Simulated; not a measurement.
Crystal: TbO, rock salt type, 2 atoms in the cell.

Theory: r²SCAN, all-electron LAPW, point nucleus (development build).

k-mesh 12×12×12 Γ-centred; Fermi–Dirac smearing of 0.1 eV; no spin polarisation; no spin–orbit coupling.

(1) What equilibrium volume, lattice constant and bulk modulus does this give?

## Answers

(1) V₀ = 14.091 Å³/atom (a₀ = 4.831 Å), B₀ = 131 GPa, B₀′ = 4.57. The points behind the fit:

```json
{"V (Å³/atom)": "12.999", "a (Å)": "4.7025", "E − E(min) (meV/atom)": "39.36", "P (GPa)": "12.74"}
{"V (Å³/atom)": "13.423", "a (Å)": "4.7531", "E − E(min) (meV/atom)": "13.31", "P (GPa)": "7.13"}
{"V (Å³/atom)": "13.847", "a (Å)": "4.8026", "E − E(min) (meV/atom)": "0.89", "P (GPa)": "2.39"}
{"V (Å³/atom)": "14.270", "a (Å)": "4.8511", "E − E(min) (meV/atom)": "0.00", "P (GPa)": "-1.61"}
{"V (Å³/atom)": "14.694", "a (Å)": "4.8987", "E − E(min) (meV/atom)": "8.86", "P (GPa)": "-4.99"}
```

This cubic structure is a model: it isn't the usual form of the substance at ambient conditions, and such phases are metastable or hypothetical. The k-mesh is modest, so these values aren't fully converged in k. The open f shell is treated without spin here, so this is a model state and not the ground state. With an open f shell the self-consistent state may not be the lowest one.
